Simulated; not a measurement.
# SiO2 at a changed volume: O-17 NMR of the central transition

Cell: a refined structure from the COD, relaxed with PBE at fixed cell and then changed (volume scaled by 0.98, ions relaxed).

Space group P3_221 (No. 154); a = 4.8834, c = 5.3721 Å, γ = 120.00°.

```
site  Wyckoff  site symmetry       x       y       z
  Si       3a            .2.  0.4631  0.0000  0.6667
   O       6c              1  0.4081  0.2785  0.7757
```

One atom of each set is listed.

All values are calculated (DFT, PBE, plane waves and PAW, scalar-relativistic, 420 eV cutoff, Γ-centred 7×7×6 k-points, Fermi–Dirac smearing 0.02 eV), not measured.

O-17 has I = 5/2 and Q = -25.58 mb (Pyykkö 2018); at 21.1 T its Larmor frequency is ν₀ = 121.8 MHz. Only the quadrupole interaction is simulated: positions count from each site's isotropic chemical shift, and J coupling is left out, as are shift anisotropy and dipolar coupling, which fast spinning averages.

Q: Simulate the second-order pattern (fast magic-angle spinning, Gaussian broadening 0.1 kHz) of site O (2 Si at 1.62–1.63 Å, angle 139°).

A: The calculation gives C_Q = -5.68 MHz and η = 0.28, so ν_Q = 0.851 MHz and the centre of gravity lies at -13.4 ppm (-1.63 kHz).

```tsv
offset (kHz)	height
-4.201	0
-4.067	1
-3.934	7
-3.801	8
-3.668	8
-3.534	8
-3.401	9
-3.268	9
-3.134	9
-3.001	10
-2.868	20
-2.735	41
-2.601	47
-2.468	58
-2.335	91
-2.201	87
-2.068	68
-1.935	62
-1.801	60
-1.668	59
-1.535	60
-1.402	62
-1.268	66
-1.135	74
-1.002	95
-0.868	100
-0.735	75
-0.602	64
-0.469	58
-0.335	40
-0.202	3
-0.069	0
```

At O V_zz runs parallel to the line that joins its two neighbours (within 1°).

The relaxation (5 steps) took 14 s of wall time (50 s of CPU time) and 0.55 GiB at its peak, on 4 threads of Intel Xeon Platinum 8259CL CPU @ 2.50GHz (Skylake/Cascade Lake) (x86_64; 16 cores open to the job, memory cap 8.0 GiB, no GPU), a shared host with a load of 0.7 a core.
